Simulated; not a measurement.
## CeRh3 (AuCu3-type structure)

Method: PBEsol, scalar-relativistic; collinear spin; PAW, 420 eV, Γ-centred 8×8×8 mesh, 0.05 eV Gaussian smearing; PAW files: the program's generated set soft_2.

```
Ce Rh
1.0
     3.99909    0.00000    0.00000
     0.00000    3.99909    0.00000
     0.00000    0.00000    3.99909
Ce Rh
1 3
Direct
  0.00000 0.00000 0.00000
  0.00000 0.50000 0.50000
  0.50000 0.50000 0.00000
  0.50000 0.00000 0.50000
```

The start was a prototype's sites filled with these elements; the Crystallography Open Database holds the compound in this structure.

Magnetic state: non-magnetic, site spin moments none.

Cell and atoms are those of this level's equilibrium.

Path: Γ–X–M–Γ–R–X | R–M, with Γ = (0.000, 0.000, 0.000), X = (0.000, 0.500, 0.000), M = (0.500, 0.500, 0.000), R = (0.500, 0.500, 0.500) in reciprocal vectors of the calculation's cell.

Levels between -6 and 6 eV from the Fermi level at the path's named points (both spins alike):
```tsv
point	below E_F (eV)	above E_F (eV)
Γ	-5.38 -5.38 -4.73 -4.73 -4.73 -4.36 -2.04 -2.04 -2.04 -0.35 -0.35	0.42 0.88 0.88 0.88 0.89 0.89 0.89 0.89 0.89 0.89 1.00 4.76 4.76 5.10 5.10 5.10
X	-4.29 -3.96 -3.94 -3.50 -3.46 -3.19 -2.64 -2.64 -2.48 -2.48 -1.52 -1.31 -1.31 -1.04 -0.62 -0.25	0.90 1.20 1.20 1.24 1.42 1.42 1.44 1.49 2.51 2.51 3.63 5.45
M	-3.55 -3.55 -3.40 -3.17 -2.67 -2.67 -2.50 -2.44 -1.96 -1.96 -1.79 -1.67 -1.56 -1.30 -1.30 -0.80 -0.65	1.11 1.11 1.22 1.29 1.29 1.31 1.77 3.56 3.56 3.75 3.75 5.18
R	-5.11 -5.11 -5.11 -3.72 -2.67 -2.67 -2.67 -1.96 -1.96 -1.96 -1.64 -1.64 -0.15	0.51 0.51 0.51 0.84 0.84 0.84 1.03 1.03 1.03 1.91 3.71 3.71 3.71 4.17 4.17 4.17
```

(1) By these bands, is it a metal or an insulator, and if it has a gap, where are the band edges on this path?

Answer:

(1) A metal: bands cross the Fermi level.

With 63 valence electrons in the calculation's cell and no magnetic order, the bands, two electrons each, can't all be full or empty: band theory demands a metal. (Only strong correlation, outside this picture, could make a Mott insulator of it.)

No spin–orbit coupling, a notable omission for heavy elements. The starting moments died out; a magnetic state reached from other starts isn't excluded.

The open shells may stand above their lowest state, and forces and pressures are less sure for it.

Time and hardware: the run behind this (4 atoms in its input, 2 SCF iterations) needed 27 s of wall time on 4 threads (processor not recorded). Launch command: `dft run input.yaml --threads 4 --pin off --max-ram 4096MiB --backend cpu --events-out ev --progress --plain --runs-dir out`. The program was a development build.
